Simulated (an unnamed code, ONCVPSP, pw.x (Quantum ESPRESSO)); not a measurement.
# pw.x on bcc Au: one setting changed

Potential: optimised norm-conserving Vanderbilt (ONCV), ONCVPSP 4.0.1.1 (patched build), PBE; core [Kr] 4d10 4f14, reference 5s2 5p6 5d10; waves: 5s: rc 1.65 bohr, ncon 4, nbas 7, qcut 6.7 1/bohr, 3 projectors, debl 3 Ha; 5p: rc 1.75 bohr, ncon 4, nbas 8, qcut 9.7 1/bohr, 2 projectors, debl 3.2 Ha; 5d: rc 1.30 bohr, ncon 4, nbas 9, qcut 8.3 1/bohr, 2 projectors, debl 3.1 Ha; local part: polynomial inside 1.00 bohr (lpopt 5, dvloc0 2 Ha); core correction: Teter function, fcfact 3.75, rcfact 1.15. In the s channel the program set the typed energies aside and used -4.295, 0.050, 3.050 Ha.

The reference run (k-mesh 14³, cutoffs 70/280 Ry, Fermi–Dirac 0.01 Ry, mixing_beta 0.4, conv_thr 1e-9, no spin) gives -1.38 GPa at 18.006 Å³/atom, where all-electron LAPW gives 0.07 GPa. This run, with its own iteration cap, changes k-mesh shift to 1.

```
&control
  calculation='scf', prefix='x', pseudo_dir='./', outdir='./tmp', tstress=.true., disk_io='none'
/
&system
  ibrav=0, nat=1, ntyp=1, ecutwfc=70, ecutrho=280, nbnd=18,
  occupations='smearing', smearing='fd', degauss=0.01
/
&electrons
  conv_thr=1e-09, mixing_beta=0.4, electron_maxstep=50
/
ATOMIC_SPECIES
Au 1.0 Au.UPF
CELL_PARAMETERS angstrom
  -1.65114704 1.65114704 1.65114704
  1.65114704 -1.65114704 1.65114704
  1.65114704 1.65114704 -1.65114704
ATOMIC_POSITIONS crystal
Au 0.0000 0.0000 0.0000
K_POINTS automatic
14 14 14 1 1 1
```

```bash
pw.x < Au.scf.in > Au.scf.out
```

How does the run end?

It converges in 9 iterations; the free energy moves by -2.9 meV/atom and the pressure by +0.27 GPa.

```
Message from routine setup:
     using ibrav=0 with symmetry is DISCOURAGED, use correct ibrav instead
     lattice parameter (alat)  =       5.4044  a.u.
     unit-cell volume          =     121.5105 (a.u.)^3
     number of electrons       =        19.00
     number of Kohn-Sham states=           18
     kinetic-energy cutoff     =      70.0000  Ry
     charge density cutoff     =     280.0000  Ry
     scf convergence threshold =      1.0E-09
     Exchange-correlation= PBE
     number of k points=   100  Fermi-Dirac smearing, width (Ry)=  0.0100
     iteration #  1     ecut=    70.00 Ry     beta= 0.40
     total energy              =    -283.11274798 Ry
     estimated scf accuracy    <       2.46026243 Ry
     iteration #  2     ecut=    70.00 Ry     beta= 0.40
     total energy              =    -283.58910076 Ry
     estimated scf accuracy    <       0.00285103 Ry
     iteration #  3     ecut=    70.00 Ry     beta= 0.40
     total energy              =    -283.59016073 Ry
     estimated scf accuracy    <       0.00129113 Ry
     [... 3 iterations left out ...]
     iteration #  7     ecut=    70.00 Ry     beta= 0.40
     total energy              =    -283.59030990 Ry
     estimated scf accuracy    <       0.00000003 Ry
     iteration #  8     ecut=    70.00 Ry     beta= 0.40
     total energy              =    -283.59030990 Ry
     estimated scf accuracy    <          2.0E-09 Ry
     iteration #  9     ecut=    70.00 Ry     beta= 0.40
     the Fermi energy is    19.0609 ev
!    total energy              =    -283.59030990 Ry
     estimated scf accuracy    <          5.0E-11 Ry
     smearing contrib. (-TS)   =      -0.00119479 Ry
     The total energy is F=E-TS. E is the sum of the following terms:
     one-electron contribution =     -91.72682977 Ry
     hartree contribution      =      54.94637421 Ry
     xc contribution           =     -36.28422745 Ry
     ewald contribution        =    -210.52443209 Ry
     convergence has been achieved in   9 iterations
          total   stress  (Ry/bohr**3)                   (kbar)     P=      -11.11
     Message from routine punch:
     Nothing written, as per user request (disk_io='none')
```

The run took about 22 s on one core of a shared host (Intel(R) Xeon(R) Platinum 8488C, 96 threads, 372 GiB, load 36).

The version of Quantum ESPRESSO was 7.5.
